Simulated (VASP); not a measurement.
Write the native input for VASP 6.6.1 that does the following.

```yaml
Task: relaxation of the atoms
Functional: LDA
Potentials_or_basis: VASP PAW LDA potentials, release 64 (Si, Co)
Cutoff: 520 eV
k_mesh: 13 × 13 × 1
Occupations: methfessel-paxton, width 0.1 eV
Spin: no spin polarisation
Further_INCAR_settings: ALGO = Fast; EDIFF = 1e-06; IBRION = 2; EDIFFG = -0.005; NSW = 60
```

The structure of CoSi2 lies in POSCAR:

```
CoSi2
1.0
    3.8402969286      0.0000000000      0.0000000000
   -1.9201484643      3.3257946983      0.0000000000
    0.0000000000      0.0000000000     36.1600000000
Si Co
16 8
Direct
    0.6666666667      0.3333333333      0.1797566372
    0.3333333333      0.6666666667      0.2224557522
    0.0000000000      0.0000000000      0.2651548673
    0.6666666667      0.3333333333      0.3078539823
    0.3333333333      0.6666666667      0.3505530973
    0.0000000000      0.0000000000      0.3932522124
    0.6666666667      0.3333333333      0.4359513274
    0.3333333333      0.6666666667      0.4786504425
    0.0000000000      0.0000000000      0.5213495575
    0.6666666667      0.3333333333      0.5640486726
    0.3333333333      0.6666666667      0.6067477876
    0.0000000000      0.0000000000      0.6494469027
    0.6666666667      0.3333333333      0.6921460177
    0.3333333333      0.6666666667      0.7348451327
    0.0000000000      0.0000000000      0.7775442478
    0.6666666667      0.3333333333      0.8202433628
    0.0000000000      0.0000000000      0.2011061947
    0.3333333333      0.6666666667      0.2865044248
    0.6666666667      0.3333333333      0.3719026549
    0.0000000000      0.0000000000      0.4573008850
    0.3333333333      0.6666666667      0.5426991150
    0.6666666667      0.3333333333      0.6280973451
    0.0000000000      0.0000000000      0.7134955752
    0.3333333333      0.6666666667      0.7988938053
```

The cell was built by a generator and needn't be a form met in nature.

These files were run (other wordings do the same):

INCAR

```
SYSTEM = CoSi2
ALGO = Fast
EDIFF = 1E-6
EDIFFG = -0.005
ENCUT = 520
IBRION = 2
ISIF = 2
ISMEAR = 1
KPAR = 4
LASPH = .True.
LCHARG = .False.
LREAL = .False.
LWAVE = .False.
NELM = 150
NSW = 60
PREC = Accurate
SIGMA = 0.1
```

KPOINTS

```
k-points
0
Gamma
  13 13 1
  0 0 0
```

Potentials or basis: VASP PAW LDA potentials, release 64 (Si, Co).

Launch:

```sh
$ cat potpaw_LDA.64/Si/POTCAR potpaw_LDA.64/Co/POTCAR > POTCAR
$ mpirun -np 4 vasp_std > vasp.out
```

Results of the run:

```
Energy gained by relaxing    : 25.7 meV/atom
Ionic steps                  : 22
Largest force after relaxing : 0.005 eV/Å
Band gap on the k mesh       : none (metal or under the smearing width)
```

It took 97 min on 4 MPI ranks on Intel(R) Xeon(R) 6975P-C (Granite Rapids), with other jobs on the host, peak memory 0.82 GiB a rank.
